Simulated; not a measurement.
Suppose Tb2Cl3 takes space group Pm-3m (No. 221), with Tb on 1b and 1a; Cl on 3c.

Theory: DFT PBE, scalar-relativistic, plane waves, PAW, and for the lanthanide a 4f-in-core norm-conserving potential. Cutoff 690 eV, Γ-centred mesh, Gaussian smearing, no spin polarisation.

The zero of energy is the elements' standard structures at the same level (Cl₂ as a molecule); no fitted shifts are applied.

Task: Predict the relaxed structure.

Result:

Space group Pm-3m (No. 221). a = 5.332 Å, b = 5.332 Å, c = 5.332 Å, α = 90.00°, β = 90.00°, γ = 90.00°
```csv
atom,site,symmetry,x,y,z
Tb,1b,m-3m,0.5000,0.5000,0.5000
Tb,1a,m-3m,0.0000,0.0000,0.0000
Cl,3c,4/mm.m,0.0000,0.5000,0.5000
```

Around Tb on its first site lie 6 Cl at 2.67 Å; around Tb on its second site lie 12 Cl at 3.77 Å; Cl has 2 Tb at 2.67 Å, 4 Tb at 3.77 Å and 8 Cl at 3.77 Å.

Task: And its energy and gap?

Result: The energy over the elements is −1.06 eV/atom and the gap on the 8×8×8 mesh of the 5-atom cell is 0 eV (a metal).

The last run used Gaussian smearing of 0.10 eV. An odd number of valence electrons (the lanthanide is held trivalent, its 4f shell in the core) allows no gap without spin; another valence of the lanthanide, a larger cell or a magnetic state could open one. The cell is a metal run without spin; a magnetic state may lie lower. Symmetry constrained the relaxation, so the result can be a saddle point. Another cell of Tb2Cl3 relaxed alike, in I4/mmm, lies 0.60 eV/atom lower, so this cell isn't the stable form at this level.

The lanthanide is trivalent by construction, without f bands, f moments or other valences. The reference runs of the other elements, and any phases without the lanthanide, used 420 eV, which shifts energies against them by under 10 meV/atom. The lanthanide's reference is the lowest of its hcp, dhcp and fcc cells.

Wall-clock times with 5 atoms in the input, where recorded: PBE single point, 11 s; PBE cell relaxation (3 runs), 28 s to 11 min each. They ran on one thread of Intel Xeon at 2.7 GHz. Launch command: `dft run input.yaml --threads 1 --pin off --max-ram 2560MiB --backend cpu --events-out ev --progress --plain --runs-dir out`. The times give a sense of scale, and aren't a controlled comparison. The hosts were shared with other jobs. The program was a development build.
